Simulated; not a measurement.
Input

```yaml
crystal:
  lattice:
    - [0.0, 2.4634331982, 2.4634331982]
    - [2.4634331982, 0.0, 2.4634331982]
    - [2.4634331982, 2.4634331982, 0.0]
  atoms:
    - { symbol: Co, position: [0.125, 0.125, 0.125] }
    - { symbol: Co, position: [0.875, 0.875, 0.875] }
hamiltonian:
  xc: revpbe
  pseudopotentials:
    kind: paw
    paw:
      Co: "pseudopotentials/Co.paw"
basis:
  ecutwfc: 420
  fft_grid_basis: typed
kpoints:
  mp_grid: { grid: [11, 11, 11], shift: [0, 0, 0] }
magnetization:
  spin_polarized: false
scf:
  occupations: { method: fermi_dirac, width: 0.1 }
relax:
  max_steps: 60
  f_tol: 0.01
  cell: {}
```

Output

```
Engine: dft, x86_64-unknown-linux-gnu
Pseudopotentials: kind: paw
Pseudopotential: Co, paw, valence charge 17, recommended cutoff 420 eV (normal) 
Functional definition: revPBE
  parameter kappa = 1.245
  parameter beta = 0.06672455060314922
  exchange = pbe_x(kappa = kappa, mu = beta*pi^2/3)
  correlation = pbe_c(beta = beta)
Crystal: 2 atoms, lattice volume = 29.899 Å³
Basis set: ecut = 420 eV, 561 PW (Γ), exchange–correlation on 48×48×48 points (8 copies of the dense FFT grid, shifted against one another)
Bands: 21, of which v1, the nominal top of the filled ones, is band 17 counted from 1 (16 counted from 0)
Symmetry: 48 space group operations
Space group: Fd-3m (ITA 227), of the structure as read, at distance tolerance 3.1e-5 Å
k-points: 56 of 1331
Non-local potential: Co, projectors of the file, l = 0: 3, l = 1: 2, l = 2: 3, l = 3: 1
PAW form: soft (Blöchl's): semilocal exchange-correlation on the pseudo side does not see the compensation charge
PAW frozen core: Co, regenerated for the run's functional, and the local potential with it (the file was generated under x = pbe(κ = 0.804, μ = 0.2195149727645171), c = pbe(β = 0.06672455060314922))
PAW one-centre angular grid: Co, 590 points (default); XC on 64 Gauss nodes
Initial density: superposition of atomic densities (neutral atoms: chi_scale 0, normalization atom), corrected by the library's trained network
Initial wavefunctions: pseudopotential atomic-orbital guess
Functional: x = revpbe(κ = 1.245, μ = 0.2195149727645171), c = pbe(β = 0.06672455060314922)
SCF iter   1: F=—  HF=-10256.636765 eV  |F-HF|=—  |Δ(HF+E_count)|=         —  Δρ=1.83e-2  dr2=6.01e-2  ethr=1.77e-3  ⟨swp⟩=5.6  Hψ=4512  notcnv=0
SCF iter   2: F=—  HF=-10256.629510 eV  |F-HF|=—  |Δ(HF+E_count)|=   7.26e-3  Δρ=4.37e-3  dr2=4.37e-3  ethr=1.77e-4  ⟨swp⟩=2.9  Hψ=2211  notcnv=0
SCF iter   3: F=—  HF=-10256.629011 eV  |F-HF|=—  |Δ(HF+E_count)|=   4.98e-4  Δρ=1.79e-3  dr2=8.37e-4  ethr=1.29e-5  ⟨swp⟩=1.1  Hψ=1180  notcnv=0
SCF iter   4: F=—  HF=-10256.628991 eV  |F-HF|=—  |Δ(HF+E_count)|=   2.05e-5  Δρ=3.94e-4  dr2=1.92e-5  ethr=2.46e-6  ⟨swp⟩=2.0  Hψ=1631  notcnv=0
SCF iter   5: F=—  HF=-10256.629020 eV  |F-HF|=—  |Δ(HF+E_count)|=   2.92e-5  Δρ=8.55e-5  dr2=2.29e-6  ethr=5.65e-8  ⟨swp⟩=2.0  Hψ=2142  notcnv=0
SCF iter   6: F=—  HF=-10256.629020 eV  |F-HF|=—  |Δ(HF+E_count)|=   2.69e-7  Δρ=2.70e-5  dr2=2.39e-7  ethr=6.74e-9  ⟨swp⟩=2.0  Hψ=1397  notcnv=0
SCF iter   7: F=-10256.629020 eV  HF=-10256.629020 eV  |F-HF|=8.12e-9  |Δ(HF+E_count)|=   2.59e-8  Δρ=6.85e-6  dr2=9.76e-9  ethr=2.94e-10  ⟨swp⟩=4.2  Hψ=4012  notcnv=0
SCF 1 converged in 7 iterations: F = -10256.629020 eV  dr2 = 9.76e-9
...
iter 3 did not close the SCF: its close was put off for the readings that it lacked (scf_convergence_deferred on its scf_iter line)
SCF iter   3: F=-10256.633639 eV  HF=-10256.633639 eV  |F-HF|=9.09e-12  |Δ(HF+E_count)|=  3.64e-12  Δρ=2.70e-7  dr2=5.29e-12  ethr=1.00e-12  ⟨swp⟩=1.0  Hψ=1176  notcnv=0
iter 4 did not close the SCF: its close was put off for the readings that it lacked (scf_convergence_deferred on its scf_iter line)
SCF iter   4: F=-10256.633639 eV  HF=-10256.633639 eV  |F-HF|=0.00e0  |Δ(HF+E_count)|=  9.09e-12  Δρ=4.89e-8  dr2=4.87e-13  ethr=1.00e-12  ⟨swp⟩=1.0  Hψ=1176  notcnv=0
iter 5 did not close the SCF: its close was put off for the readings that it lacked (scf_convergence_deferred on its scf_iter line)
SCF iter   5: F=-10256.633639 eV  HF=-10256.633639 eV  |F-HF|=7.28e-12  |Δ(HF+E_count)|=    0.00e0  Δρ=7.77e-8  dr2=5.25e-13  ethr=1.00e-12  ⟨swp⟩=1.0  Hψ=1176  notcnv=0
iter 6 did not close the SCF: its close was put off for the readings that it lacked (scf_convergence_deferred on its scf_iter line)
SCF iter   6: F=-10256.633639 eV  HF=-10256.633639 eV  |F-HF|=7.28e-12  |Δ(HF+E_count)|=    0.00e0  Δρ=4.48e-8  dr2=1.89e-13  ethr=1.00e-12  ⟨swp⟩=1.0  Hψ=1176  notcnv=0
SCF iter   7: F=-10256.633639 eV  HF=-10256.633639 eV  |F-HF|=1.82e-12  |Δ(HF+E_count)|=    0.00e0  Δρ=3.16e-8  dr2=9.54e-14  ethr=1.00e-12  ⟨swp⟩=2.9  Hψ=3714  notcnv=0
SCF 6 converged in 7 iterations: F = -10256.633639 eV  dr2 = 9.54e-14
relax step   6: F+E_penalty+E_count = -10256.63363933 eV  Δ(F+E_penalty+E_count) = +3.638e-12 eV  max|allowed force component| = 1.518e-17 eV/Å  Δτ_max = 0.0000 Å  P = +0.001 GPa  Ω = 30.496 Å³  stress off target by 6.02e-4 GPa  SCF on the basis re-selected at this cell (its energy is not comparable with the rows above)  (7 SCF iters)
basis re-selected at this cell: Δ(F+E_penalty+E_count) = +3.638e-12 eV, ΔP = +0.001 GPa vs the last step (what re-selecting the basis moved, of the pressure what is left beyond the Pulay correction that the steps carried, after the strain that the cell walked since its last selection, with what the two solves' SCF thresholds leave and, on support functions, any second-order correction that the steps lacked; it is no measure of the basis error at this ecutwfc). This SCF's stress stands 6.02e-4 GPa from its target on what of the cell is left free (relax.cell.stress_tol is 5.00e-2 GPa) and its largest allowed force component is 1.52e-17 eV/Å (relax.f_tol is 1.00e-2 eV/Å): within both
SCF converged after 7 iterations
Free energy (F): -10256.633639 eV
Harris-Foulkes:  -10256.633639 eV  (|F-HF|=1.82e-12)
Internal energy: -10256.488027 eV  (E = F + TS)
E sigma→0 (E₀):  -10256.560833 eV
Entropy (-TS):   -0.145613 eV (-72.806 meV/atom)
Fermi energy:    12.140725 eV
--- Per-component energies (eV) ---
  E_band       = -710.483691
  E_kinetic    = 911.134635
  E_local      = -7263.411881  (includes V_loc(G=0)·N_el)
  E_nonlocal   = 912.388504
  E_hartree    = 3063.006688
  E_xc         = -316.155693
  E_vxc        = -407.269489  (∫ρ·V_xc dr)
  E_paw        = -3043.321063  (= ΣΔE_a)
  E_vpaw       = -989.339047  (= ΣTr[D̂ρ^β])
  E_aug_tail   = 0.000185  (compensation charges beyond the density's cutoff)
  E_ewald      = -4520.063494
  E_core_change = -0.065908  (= ΣΔE_core)
  E_smearing   = -0.145613  (= −TS)
  E_closure    = 0.000000  (closes the sum)
  Σ components = -10256.633639   (vs F -10256.633639, Δ=0.00e0)
--- Forces (eV/Å), atoms counted from 1 ---
  atom   1  Co     0.00000000    -0.00000000    -0.00000000
  atom   2  Co    -0.00000000    -0.00000000     0.00000000
  max |Σ_I F_I| component: 1.65e-17 eV/Å
--- Stress (GPa, compression-positive) ---
        0.000602       0.000000       0.000000
       -0.000000       0.000602       0.000000
        0.000000       0.000000       0.000602
  P = ⅓ Tr σ = 0.0006 GPa (0.006 kbar)
--- Relaxed structure (4 steps of the walk, 4 accepted, 2 SCFs on fresh bases) ---
  F+E_penalty+E_count = -10256.63363933 eV   max|allowed force component| = 1.518e-17 eV/Å   (the final SCF, on the basis selected at the relaxed cell)
  cell:  # Å, volume = 30.4963 Å³
    - [1.3932654549001694e-35, 2.4797380452034643, 2.4797380452034643]
    - [2.4797380452034643, 2.5954551627906627e-34, 2.4797380452034643]
    - [2.4797380452034643, 2.4797380452034643, -6.40902263512648e-35]
  atoms:
    - { symbol: Co, position: [0.125, 0.125, 0.125] }
    - { symbol: Co, position: [0.8749999999999999, 0.8749999999999999, 0.8749999999999999] }
```

The revPBE relaxation behind this (2 atoms in its input) needed 3 s of wall time on 2 threads of Intel Xeon 6975P-C (Granite Rapids). The host was shared, and the program was a development build.
